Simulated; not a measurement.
Method: DFT PBE, scalar-relativistic, plane waves, PAW. Plane waves to 420 eV, a 4×4×4 mesh through Γ for the 12-atom cell and 0.02 eV Gaussian smearing; no spin polarisation.

Formation energies are uncorrected and count from the elements' standard states at the same level.

Question: Give a relaxed trial structure of a monoclinic semiconductor that holds S and 1 more element, with a gap near 2.6 eV, a formation energy near −0.54 eV/atom and about 23 Å³ per atom, in a cell of 12 atoms. Its symmetry should be P2_1 (No. 4).

Answer: SiS₂, space group P2_1 (No. 4). Si on its first site has 4 S at 2.14–2.19 Å; Si on its second site has 4 S at 2.15–2.16 Å; S on its first site is surrounded by 2 Si at 2.14–2.19 Å; around S on its second site lie 2 Si at 2.15–2.16 Å; 2 more sites not described.

```cif
data_structure
_symmetry_space_group_name_H-M 'P2_1'
_symmetry_Int_Tables_number 4
_cell_length_a 6.7956
_cell_length_b 5.7486
_cell_length_c 6.9816
_cell_angle_alpha 90.000
_cell_angle_beta 96.765
_cell_angle_gamma 90.000
_cell_volume 270.84
loop_
_atom_site_label
_atom_site_type_symbol
_atom_site_symmetry_multiplicity
_atom_site_Wyckoff_symbol
_atom_site_fract_x
_atom_site_fract_y
_atom_site_fract_z
_atom_site_occupancy
Si1 Si 2 a 0.85814 0.77462 0.54523 1
Si2 Si 2 a 0.46021 0.96758 0.15346 1
S1 S 2 a 0.91463 0.52118 0.33334 1
S2 S 2 a 0.62352 0.00775 0.43537 1
S3 S 2 a 0.82869 0.61312 0.82234 1
S4 S 2 a 0.38661 0.61580 0.07100 1
```

| Item | Value |
| --- | --- |
| Volume per atom | 22.57 Å³ |
| Density | 2.26 g/cm³ |
| Formation energy | −0.540 eV/atom |
| Gap on the 4×4×4 mesh of the 12-atom cell | 2.59 eV |

The structure comes from a generated guess, relaxed at this level; another structure or a mixture of phases may lie lower. Other answers may fit too; this one was computed.

Kohn–Sham gaps at this level usually fall short of measured ones. The reference form of S is held partly by dispersion forces, which this level lacks. This cell was reached by moving the atoms of another relaxed cell at random and relaxing again, last within the group found; it had no such test of its own.

Wall-clock times with 12 atoms in the input, where recorded: PBE single point, 25 s; PBE cell relaxation, 4 min. They ran on one thread of Arm Neoverse V2. Launch command: `dft run input.yaml --threads 1 --pin off --max-ram 2560MiB --backend cpu --events-out ev --progress --plain --runs-dir out`. The times give a sense of scale, and aren't a controlled comparison. The hosts were shared, and the program was a development build.
